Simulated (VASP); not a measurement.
**VASP 6.6.1, PBE0 single-point calculation, CaS (rocksalt)**

INCAR, step 1 (PBE orbitals to start from)

```
NELM = 120
LCHARG = .FALSE.
ENCUT = 520
ISMEAR = 0
LASPH = .TRUE.
NBANDS = 15
GGA = PE
EDIFF = 1E-5
PREC = Accurate
SIGMA = 0.01
LREAL = .FALSE.
LWAVE = .TRUE.
```

INCAR, step 2

```
AEXX = 0.25
LASPH = .TRUE.
GGA = PE
NBANDS = 15
ALGO = Normal
LWAVE = .FALSE.
ISIF = 2
LREAL = .FALSE.
ISMEAR = 0
ENCUT = 520
PRECFOCK = Fast
HFRCUT = -1
NELM = 120
SIGMA = 0.01
LHFCALC = .TRUE.
PREC = Accurate
NSW = 0
ISTART = 1
LCHARG = .FALSE.
IBRION = -1
EDIFF = 1E-7
```

KPOINTS

```
KPOINTS created by Atomic Simulation Environment
0
Gamma
6 6 6
0 0 0
```

KPOINTS_OPT

```
special points
6
Reciprocal
0.0000000000 0.0000000000 0.0000000000 1
0.5000000000 0.0000000000 0.5000000000 1
0.5000000000 0.2500000000 0.7500000000 1
0.3750000000 0.3750000000 0.7500000000 1
0.5000000000 0.5000000000 0.5000000000 1
0.6250000000 0.2500000000 0.6250000000 1
```

POSCAR

```
Ca S
 1.0000000000000000
     0.0000000000000000    2.8479451032394798    2.8479451032394798
     2.8479451032394798    0.0000000000000000    2.8479451032394798
     2.8479451032394798    2.8479451032394798    0.0000000000000000
 Ca  S
   1   1
Cartesian
  0.0000000000000000 -0.0000000000000000 -0.0000000000000000
  2.8479451032394798  2.8479451032394798  2.8479451032394798
```

VASP ran with the recommended PBE PAW datasets (16 valence electrons in the cell).

Command

```
mpirun -np 1 vasp_std
```

From OUTCAR

```
k-points           NKPTS =     16   k-points in BZ     NKDIM =    216   number of bands    NBANDS=     15

   NELECT =      16.0000    total number of electrons

   dimension x,y,z NGX =    30 NGY =   30 NGZ =   30
   dimension x,y,z NGXF=    60 NGYF=   60 NGZF=   60

  energy-cutoff  :      520.00
  volume of cell :       46.20
      direct lattice vectors                 reciprocal lattice vectors
     0.000000000  2.847945103  2.847945103    -0.175565182  0.175565182  0.175565182
     2.847945103  0.000000000  2.847945103     0.175565182 -0.175565182  0.175565182
     2.847945103  2.847945103  0.000000000     0.175565182  0.175565182 -0.175565182

 k-points in reciprocal lattice and weights: KPOINTS created by Atomic Simulation Env
   0.00000000  0.00000000  0.00000000       0.005
   0.16666667  0.00000000  0.00000000       0.037
   0.33333333  0.00000000  0.00000000       0.037
   0.50000000  0.00000000  0.00000000       0.019
   0.16666667  0.16666667  0.00000000       0.028
   0.33333333  0.16666667  0.00000000       0.111
   0.50000000  0.16666667  0.00000000       0.111
  -0.33333333  0.16666667  0.00000000       0.111
   ...

 E-fermi :   1.7974

 k-point     1 :       0.0000    0.0000    0.0000
  band No.  band energies     occupation
      1     -40.5206      2.00000
      2     -20.0172      2.00000
      3     -20.0172      2.00000
      4     -20.0172      2.00000
      5     -10.8451      2.00000
      6       1.7311      2.00000
      7       1.7311      2.00000
      8       1.7311      2.00000
      9       7.5879      0.00000
     10       7.9409      0.00000
     11       7.9409      0.00000
     12       7.9409      0.00000
     13       8.6097      0.00000
     14       8.6097      0.00000
     15      14.3720      0.00000

 k-point     2 :       0.1667    0.0000    0.0000
  band No.  band energies     occupation
      1     -40.5175      2.00000
      2     -20.0651      2.00000
      3     -20.0201      2.00000
      4     -20.0201      2.00000
      5     -10.6339      2.00000
      6       0.6002      2.00000
      7       1.3474      2.00000
      8       1.3474      2.00000
      9       7.8288      0.00000
     10       8.3828      0.00000
     11       8.3828      0.00000
     12       8.9644      0.00000
     13       9.3614      0.00000
     14       9.3614      0.00000
     15      14.8030      0.00000

 k-point     3 :       0.3333    0.0000    0.0000
  band No.  band energies     occupation
      1     -40.5115      2.00000
      2     -20.1583      2.00000
      3     -20.0260      2.00000
      4     -20.0260      2.00000
      5     -10.1788      2.00000
      6      -1.0321      2.00000
      7       0.7359      2.00000
      8       0.7359      2.00000
      9       8.1058      0.00000
     10       9.4644      0.00000
     11       9.4644      0.00000
     12      10.5102      0.00000
     13      11.0294      0.00000
     14      11.0294      0.00000
     15      14.2072      0.00000

 k-point     4 :       0.5000    0.0000    0.0000
  band No.  band energies     occupation
      1     -40.5084      2.00000
      2     -20.2035      2.00000
      3     -20.0289      2.00000
      4     -20.0289      2.00000
      5      -9.9253      2.00000
      6      -1.7195      2.00000
      7       0.4808      2.00000
      8       0.4808      2.00000
      9       8.6096      0.00000
     10      10.1389      0.00000
     11      10.3858      0.00000
     12      10.3858      0.00000
     13      12.4805      0.00000
     14      12.4980      0.00000
     15      12.4980      0.00000

 k-point     5 :       0.1667    0.1667    0.0000
  band No.  band energies     occupation
      1     -40.5165      2.00000
      2     -20.0603      2.00000
      3     -20.0304      2.00000
      4     -20.0304      2.00000
      5     -10.5893      2.00000
      6       0.3035      2.00000
      7       1.3870      2.00000
      8       1.3870      2.00000
      9       7.2377      0.00000
     10       8.3732      0.00000
     11       8.8360      0.00000
     12       8.9980      0.00000
     13       8.9980      0.00000
     14      10.6395      0.00000
     15      15.2711      0.00000

 k-point     6 :       0.3333    0.1667    0.0000
  band No.  band energies     occupation
      1     -40.5115      2.00000
      2     -20.1256      2.00000
      3     -20.0400      2.00000
      4     -20.0383      2.00000
      5     -10.2722      2.00000
      6      -0.6667      2.00000
      7       0.7507      2.00000
      8       0.9545      2.00000
      9       7.2897      0.00000
     10       9.3137      0.00000
     11       9.5150      0.00000
     12      10.0994      0.00000
     13      10.1664      0.00000
     14      12.0274      0.00000
     15      13.5903      0.00000

 k-point     7 :       0.5000    0.1667    0.0000
  band No.  band energies     occupation
      1     -40.5074      2.00000
      2     -20.1781      2.00000
      3     -20.0525      2.00000
      4     -20.0394      2.00000
      5      -9.9792      2.00000
      6      -1.3439      2.00000
      7       0.2225      2.00000
      8       0.5568      2.00000
      9       8.2063      0.00000
     10       9.9900      0.00000
     11      10.5322      0.00000
     12      10.6365      0.00000
     13      11.1254      0.00000
     14      12.0764      0.00000
     15      12.6488      0.00000

 k-point     8 :      -0.3333    0.1667    0.0000
  band No.  band energies     occupation
      1     -40.5084      2.00000
      2     -20.1661      2.00000
      3     -20.0600      2.00000
      4     -20.0293      2.00000
      5     -10.0297      2.00000
      6      -1.2190      2.00000
      7       0.3287      2.00000
      8       0.5275      2.00000
      9       8.6632      0.00000
     10       9.6505      0.00000
     11       9.9366      0.00000
     12      10.3010      0.00000
     13      10.8171      0.00000
     14      12.4834      0.00000
     15      13.8138      0.00000

 k-point     9 :      -0.1667    0.1667    0.0000
  band No.  band energies     occupation
      1     -40.5135      2.00000
      2     -20.1088      2.00000
      3     -20.0453      2.00000
      4     -20.0196      2.00000
      5     -10.3663      2.00000
      6      -0.3485      2.00000
      7       0.8882      2.00000
      8       0.9362      2.00000
      9       8.2074      0.00000
     10       8.6801      0.00000
     11       8.8704      0.00000
     12       9.4388      0.00000
     13      10.6153      0.00000
     14      10.9077      0.00000
     15      14.4895      0.00000

 k-point    10 :       0.3333    0.3333    0.0000
  band No.  band energies     occupation
      1     -40.5085      2.00000
      2     -20.1277      2.00000
      3     -20.0571      2.00000
      4     -20.0571      2.00000
      5     -10.2231      2.00000
      6      -0.8137      2.00000
      7       0.9492      2.00000
      8       0.9492      2.00000
      9       6.2320      0.00000
     10       9.3375      0.00000
     11       9.3746      0.00000
     12      10.7200      0.00000
     13      10.7200      0.00000
     14      12.1102      0.00000
     15      13.6471      0.00000

 k-point    11 :       0.5000    0.3333    0.0000
  band No.  band energies     occupation
      1     -40.5055      2.00000
      2     -20.1445      2.00000
      3     -20.0817      2.00000
      4     -20.0603      2.00000
      5     -10.0817      2.00000
      6      -0.8320      2.00000
      7       0.2689      2.00000
      8       0.7198      2.00000
      9       6.6612      0.00000
     10      10.0347      0.00000
     11      10.3608      0.00000
     12      10.6747      0.00000
     13      10.8890      0.00000
     14      11.0725      0.00000
     15      13.5334      0.00000

 k-point    12 :      -0.3333    0.3333    0.0000
  band No.  band energies     occupation
      1     -40.5054      2.00000
      2     -20.1341      2.00000
      3     -20.1131      2.00000
      4     -20.0465      2.00000
      5      -9.9823      2.00000
      6      -0.7660      2.00000
      7      -0.3582      2.00000
      8       0.5168      2.00000
      9       8.1136      0.00000
     10       9.9133      0.00000
     11      10.1875      0.00000
     12      10.3056      0.00000
     13      11.3858      0.00000
     14      11.8833      0.00000
     15      13.6615      0.00000

 k-point    13 :       0.5000    0.5000    0.0000
  band No.  band energies     occupation
      1     -40.5045      2.00000
      2     -20.1525      2.00000
      3     -20.0706      2.00000
      4     -20.0706      2.00000
      5     -10.1319      2.00000
      6      -0.8648      2.00000
      7       0.8065      2.00000
      8       0.8065      2.00000
      9       5.8345      0.00000
     10       9.5623      0.00000
     11       9.6187      0.00000
     12      10.9803      0.00000
     13      11.0859      0.00000
     14      11.0859      0.00000
     15      14.1472      0.00000

 ...

  Total        0.0531587      0.0531587      0.0531587     -0.0000000     -0.0000000      0.0000000
  in kB        1.8435705      1.8435705      1.8435705     -0.0000000     -0.0000000      0.0000000
  external PRESSURE =       1.8435705 kB  Pullay stress =       0.0000000 kB

 POSITION                                       TOTAL-FORCE (eV/Angst)
 -----------------------------------------------------------------------------------
      0.00000      0.00000      0.00000         0.000000     -0.000000      0.000000
      2.84795      2.84795      2.84795        -0.000000      0.000000     -0.000000
 -----------------------------------------------------------------------------------
    total drift:                                0.000000      0.000000      0.000000

  FREE ENERGIE OF THE ION-ELECTRON SYSTEM (eV)
  ---------------------------------------------------
  free  energy   TOTEN  =       -12.2127674958 eV

  energy  without entropy=      -12.2127674958  energy(sigma->0) =      -12.21276750
```

- gap between bands v and c: 4.10 eV
- least direct gap: 5.03 eV
- pressure: 0.2 GPa

Band v is the last that the valence electrons fill when counted band by band, and c is the next.

The run (its last step) took about 39 min on one core of a shared host (Intel Xeon Platinum 8488C) and held 0.23 GiB at most.
